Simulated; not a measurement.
## SrTe: modes against the lattice constant

Computed with an electronic-structure code, DFT LDA, scalar-relativistic, plane waves, PAW. Settings: 420 eV plane-wave cutoff, Γ-centred 8×8×8 mesh, fixed occupations. No spin polarisation. Phonons by linear response, acoustic sum rule imposed.

The cell is fixed (symmetry leaves no force on the atoms) and stands under 1.4 GPa:
```cif
data_structure
_symmetry_space_group_name_H-M 'Fm-3m'
_symmetry_Int_Tables_number 225
_cell_length_a 6.4564
_cell_length_b 6.4564
_cell_length_c 6.4564
_cell_angle_alpha 90.000
_cell_angle_beta 90.000
_cell_angle_gamma 90.000
_cell_volume 269.14
loop_
_atom_site_label
_atom_site_type_symbol
_atom_site_symmetry_multiplicity
_atom_site_Wyckoff_symbol
_atom_site_fract_x
_atom_site_fract_y
_atom_site_fract_z
_atom_site_occupancy
Sr1 Sr 4 a 0.00000 0.00000 0.00000 1
Te1 Te 4 b 0.50000 0.00000 0.00000 1
```

The cell is the ideal cubic rocksalt prototype. Spin–orbit coupling is left out, which matters for heavy elements. The run warned that the force constants aren't converged on this k mesh, so the frequencies and all that is formed from them are rough.

How do the optical zone-centre modes (counted from the lowest optical one, degenerate ones once; i marks imaginary ones; without the LO field) change over a = 6.456 and 6.592 Å?

Results:

```tsv
a (Å)	6.456	6.592
pressure (GPa)	1.4	-1.1
gap on the mesh (eV)	1.35	1.52
mode 1 (cm⁻¹)	133	118
```

Cost: 2 runs of about 4 core-minutes in all, on Arm Neoverse N1 (shared hosts).